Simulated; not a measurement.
All numbers below come from DFT PBE, scalar-relativistic, plane waves, PAW. All cells share a 420 eV cutoff and Γ-centred k meshes spaced at most about 0.3 Å⁻¹ (about 0.25 or finer for metals, 2π included). No spin polarisation in the final relaxations.

Temperature and zero-point effects are left out. All come from trial cells, and lower structures may exist.

Question: Order these relaxed structures of InWS3 by energy, lowest first, with the energy over the lowest of them.
A.

```
In W S
1.0
     6.90984    0.00000    0.00000
    -3.45492    5.98410    0.00000
     0.00000    0.00000    5.59047
In W S
2 2 6
Cartesian
  0.0000 3.9894 4.1929
  3.4549 1.9947 1.3976
  0.0000 0.0000 0.0000
  0.0000 0.0000 2.7952
  -1.7380 4.9928 1.3976
  3.4549 4.0016 4.1929
  1.7169 0.9913 4.1929
  5.1929 0.9913 4.1929
  1.7380 4.9928 1.3976
  0.0000 1.9825 1.3976
```

B.

```
In W S
1.0
     4.78013    0.00000    0.00000
     0.00000    3.35400    3.38439
     0.00000   -3.35400    3.38439
In W S
1 1 3
Direct
  0.00000 0.03060 0.03060
  0.50000 0.49159 0.49159
  0.00000 0.46822 0.46822
  0.50000 0.46894 0.97947
  0.50000 0.97947 0.46894
```

Answer: A (0 meV/atom), B (128 meV/atom). Forms: A hexagonal perovskite (2H) type, P6_3/mmc; B Amm2. Counting S atoms around In and W (those within 1.25 times the shortest such distance or 1.15 times the sum of covalent radii, 1.27 where that leaves under three; the shortest distance is added where it exceeds 1.18 times the sum of covalent radii): A has In 12 from 3.4 Å, W 6; B has In 11 from 3.0 Å, W 6.

Spin–orbit coupling, which can matter for W, is left out. In Amm2 an odd number of electrons in the primitive cell allows no gap without spin; a larger cell or a magnetic state could open one. A magnetic state wasn't ruled out in cells without spin, among them P6_3/mmc. Cells relaxed within their symmetry can be saddle points. Some candidate types were left out of the draw beforehand, so a known form may be missing.

Time and hardware: of two of the runs behind this (PBE cell relaxation; inputs of 5 to 10 atoms), the shorter took 4.3 min of wall time and the longer 9.9 min, on one thread of Intel Xeon at 2.5 GHz (Skylake/Cascade Lake). Launch command: `dft run input.yaml --threads 1 --pin off --max-ram 2560MiB --backend cpu --events-out ev --progress --plain --runs-dir out`. The hosts were shared with other jobs. The program was a development build.
